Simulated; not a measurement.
## Ti3Si8Mo and its competing phases

The calculation used DFT PBE, scalar-relativistic, plane waves, PAW. Settings: cutoff 420 eV, Γ-centred meshes spaced at most about 0.3 Å⁻¹, and about 0.25 Å⁻¹ or finer for metals (2π included), Gaussian smearing. No spin polarisation.

The zero of energy is the elements' standard structures at the same level; no fitted shifts are applied.

Temperature and zero-point effects are left out.

The competitors are the elements and 14 reference phases of this chemical system (from databases or known types, among them Si2Mo, Si2Mo3, Si3Mo5, SiMo, SiMo3, Ti3Si, Ti5Si, Ti5Si3), relaxed at the same level; other known phases may be missing.

The candidate was reached from: Ti/Mo ordered on a cell of Si2Mo.

```cif
data_structure
_symmetry_space_group_name_H-M 'Cmmm'
_symmetry_Int_Tables_number 65
_cell_length_a 4.5534
_cell_length_b 8.1500
_cell_length_c 9.1207
_cell_angle_alpha 90.000
_cell_angle_beta 90.000
_cell_angle_gamma 90.000
_cell_volume 338.47
loop_
_atom_site_label
_atom_site_type_symbol
_atom_site_symmetry_multiplicity
_atom_site_Wyckoff_symbol
_atom_site_fract_x
_atom_site_fract_y
_atom_site_fract_z
_atom_site_occupancy
Ti1 Ti 4 k 0.00000 0.00000 0.75001 1
Ti2 Ti 2 c 0.50000 0.00000 0.50000 1
Si1 Si 8 n 0.00000 0.33051 0.75155 1
Si2 Si 4 j 0.50000 0.33082 0.50000 1
Si3 Si 4 i 0.50000 0.33312 0.00000 1
Mo1 Mo 2 b 0.50000 0.00000 0.00000 1
```

Question: Where does it stand against these competitors?

Answer: Not stable. Its formation energy is -0.403 eV/atom. The lowest competing mixture at this composition is this:

| phase | space group | source | share of atoms | ΔE_f (eV/atom) |
| --- | --- | --- | --- | --- |
| Si2Mo | I4/mmm (No. 139) | COD | 0.2500 | -0.494 |
| TiSi2 | Cmcm (No. 63) | Materials Project | 0.7500 | -0.566 |

The mixture lies at -0.548 eV/atom, and the candidate lies 145 meV/atom above it. The candidate matches no cell in the subsets of the Crystallography Open Database and the Materials Project at hand. It is metastable at best. Whether it is a true minimum wasn't tested by phonons.
